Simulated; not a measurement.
Ti₃PbO₇ with one atom moved — 47Ti NMR of the central transition

Cell: a Materials Project structure (computed, not necessarily an observed phase), relaxed with PBE at fixed cell and then changed (atom 19 (O) moved by 0.15 Å).

```yaml
crystal:
  lattice:
    - [6.60951, 0.00000, 0.00000]
    - [0.00000, 3.81524, 0.00000]
    - [-1.52446, 0.00000, 10.65276]
  atoms:
    - { symbol: Ti, position: [0.55211, 0.75000, 0.89900] }
    - { symbol: Ti, position: [0.44789, 0.25000, 0.10100] }
    - { symbol: Ti, position: [0.69392, 0.75000, 0.56521] }
    - { symbol: Ti, position: [0.30608, 0.25000, 0.43479] }
    - { symbol: Ti, position: [0.25421, 0.75000, 0.65583] }
    - { symbol: Ti, position: [0.74579, 0.25000, 0.34417] }
    - { symbol: Pb, position: [0.00599, 0.75000, 0.15200] }
    - { symbol: Pb, position: [0.99401, 0.25000, 0.84800] }
    - { symbol: O, position: [0.47424, 0.75000, 0.07399] }
    - { symbol: O, position: [0.52576, 0.25000, 0.92601] }
    - { symbol: O, position: [0.74536, 0.75000, 0.38236] }
    - { symbol: O, position: [0.25464, 0.25000, 0.61764] }
    - { symbol: O, position: [0.35517, 0.75000, 0.47809] }
    - { symbol: O, position: [0.64483, 0.25000, 0.52191] }
    - { symbol: O, position: [0.83282, 0.75000, 0.94333] }
    - { symbol: O, position: [0.16718, 0.25000, 0.05667] }
    - { symbol: O, position: [0.95491, 0.75000, 0.62995] }
    - { symbol: O, position: [0.04509, 0.25000, 0.37005] }
    - { symbol: O, position: [0.58909, 0.75000, 0.71453] }
    - { symbol: O, position: [0.43360, 0.25000, 0.28547] }
    - { symbol: O, position: [0.24954, 0.75000, 0.82441] }
    - { symbol: O, position: [0.75046, 0.25000, 0.17559] }
```

Atoms are numbered from 1 in the order listed; like atoms form one site, named after its first atom.

The numbers come from a DFT calculation (PBE, plane waves and PAW (field gradients read without the response of the frozen cores, which leaves them typically 4 to 6 % off), scalar-relativistic, 420 eV cutoff, Γ-centred 4×6×2 k-points, Fermi–Dirac smearing 0.02 eV).

47Ti has I = 5/2 and Q = 302.0 mb (Pyykkö 2018); at 28.2 T its Larmor frequency is ν₀ = 67.8 MHz. Only the quadrupole interaction is simulated: positions count from each site's isotropic chemical shift, and shift anisotropy, dipolar and J coupling are left out.

Question: What does the 47Ti spectrum (static powder) show for each site?

Answer: 

```tsv
site	first shell	C_Q (MHz)	η	P_Q (MHz)	δ_QIS (ppm)	breadth (kHz)
Ti1	6 O at 1.85–2.05 Å	30.9	0.83	34.2	-1527	771
Ti2	6 O at 1.85–2.05 Å	26.9	0.93	30.5	-1216	618
Ti3	5 O at 1.77–2.04 Å; also 1 O at 2.30 Å	-23.8	0.33	24.2	-768	338
Ti4	5 O at 1.77–2.04 Å; also 1 O at 2.30 Å	-12.4	0.68	13.3	-231	114
Ti5	6 O at 1.82–2.21 Å	38.5	0.36	39.3	-2017	901
Ti6	6 O at 1.82–2.11 Å	23.2	0.49	24.1	-756	356
```

δ_QIS = −(ν_Q²/30ν₀²)[I(I+1) − 3/4](1 + η²/3) × 10⁶ ppm with ν_Q = 3|C_Q|/[2I(2I−1)]; it falls as 1/B₀² in ppm, and the breadth as 1/B₀ in kHz.

The atoms aren't relaxed after the move (largest force 1.8 eV/Å).

Run time: the run behind this (22 atoms in its input) took 50 s (wall time) on one thread of Intel Xeon 6975P-C (Granite Rapids), with a peak memory of 0.87 GiB. Launch command: `dft run input.yaml --threads 1 --pin off --max-ram 3072MiB --backend cpu --events-out ev --progress --plain --runs-dir out`. The host was shared, so the time is rough. The program was a development build.
